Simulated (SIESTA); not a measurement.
AgS:

```
Ag S
1.0
     3.29519    0.00000    0.00000
     0.00000    3.29519    0.00000
     0.00000    0.00000    3.93025
Ag S
1 1
Direct
  0.48006 0.52070 0.50070
  0.96392 0.00339 0.52584
```

The cell was built by a generator and needn't be a form met in nature.

The cell isn't the ideal one: atoms moved at random, drawn with an rms of 0.15 Å.

* Program: SIESTA 5.4.2
* Task: relaxation of the atoms
* Functional: BP86
* Potentials or basis: PseudoDojo 0.4 standard (PBE files, fully relativistic)
* Basis: SZP (energy shift 0.002 Ry)
* Grid cutoff: 800 Ry
* Energy shift: 0.002 Ry
* k mesh: 6 × 6 × 5
* Occupations: fermi-dirac, width 0.05 eV
* Spin: non-collinear spin, ferromagnetic start, spin-orbit coupling
* Starting moments: [[0.289, 0.289, 0.289], [0.0, 0.0, 0.0]] μB

At the start: pressure 23.0 GPa; volume 21.34 Å³/atom.

Question: Where does the relaxation end?

Answer: Over 24 steps the energy falls by 352.0 meV/atom; space group P4mm (No. 99, to 0.05 Å); moment 0.00 μB per cell.

The path:
```csv
step,energy change (eV),largest force (eV/Å),pressure (GPa)
1,0.0000,1.5848,23.03
2,-0.0522,0.7580,22.49
3,-0.0716,0.4448,22.27
4,-0.0802,0.5760,22.16
5,-0.2174,2.6992,18.52
6,-0.3343,2.6657,11.51
7,-0.4823,1.6522,3.04
8,-0.3676,2.4793,11.01
9,-0.3622,2.1828,15.23
10,-0.3603,2.4970,12.37
11,-0.3586,2.3560,14.33
12,-0.3569,2.3973,14.08
13,-0.3880,1.8877,15.36
14,-0.4480,1.5508,14.09
15,-0.6499,0.6387,4.14
16,-0.6853,0.3224,0.67
17,-0.6973,0.1570,-1.52
18,-0.7004,0.0994,-2.13
19,-0.7026,0.0570,-2.15
20,-0.7032,0.0479,-1.81
21,-0.7033,0.0462,-1.69
22,-0.7036,0.0320,-1.21
23,-0.7037,0.0247,-1.21
24,-0.7039,0.0035,-1.44
```

Final structure:
```yaml
crystal:
  lattice:
    - [3.29519, 0.00000, 0.00000]
    - [0.00000, 3.29519, 0.00000]
    - [0.00000, 0.00000, 3.93025]
  atoms:
    - { symbol: Ag, position: [0.47225, 0.51211, 0.34950] }
    - { symbol: S, position: [0.97223, 0.01235, 0.67763] }
```

Caveat: short orbitals over semicore shells can move pressures by several GPa; the potentials were made for another functional, which shifts forces and pressure; the basis of atomic orbitals isn't converged, which shifts pressures, moduli and gaps.

The BP86 relaxation with spin-orbit coupling behind this (2 atoms in its input) took 25 min of wall time on one thread of Arm Neoverse V1. The host was shared with other jobs, which can slow a run.
